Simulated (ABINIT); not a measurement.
Input of an ABINIT 10.8.3 (patched build) run:

run.abi

```
# Pseudopotentials
pp_dirpath "./"
pseudos "Hg.GGA_PBE-JTH.xml, S.GGA_PBE-JTH.xml"

# Structure
structure "poscar:POSCAR"
natom 2

# Plane-wave basis
ecut 20.0
pawecutdg 40.0
pawxcdev 0

# k points
kptopt 1
ngkpt 7 7 7
nshiftk 1
shiftk 0.0 0.0 0.0

# Exchange and correlation
ixc 11

# Bands and occupations
nband 13
occopt 3
tsmear 0.00183747

# SCF cycle
nstep 100
tolvrs 1.0e-9

# Output
iomode 3
prtwf 0
prteig 0
prtebands 0
enunit 1
prtden 1
prtvha 1
prtvclmb 1
prtpot 1
```

Contents of POSCAR:

```
HgS
1.0
    3.7186880800      0.0000000000      0.0000000000
    0.0000000000      3.7186880800      0.0000000000
    0.0000000000      0.0000000000      3.7186880800
Hg S
1 1
Direct
    0.0000000000      0.0000000000      0.0000000000  Hg
    0.5000000000      0.5000000000      0.5000000000  S
```

Potentials or basis: JTH PAW PBE v2.0.

Launch:

```sh
$ abinit run.abi > log 2>&1
```

Predict the band gap on the k mesh.

none (metal or under the smearing width).

Predict the pressure.

-7.4 GPa.

Spin-orbit coupling is left out, which matters for the levels of Hg.

Cost: the PBE single point behind this (2 atoms in its input) needed 23 s of wall time on one thread of Arm Neoverse V1. The host was shared, so the time is rough.
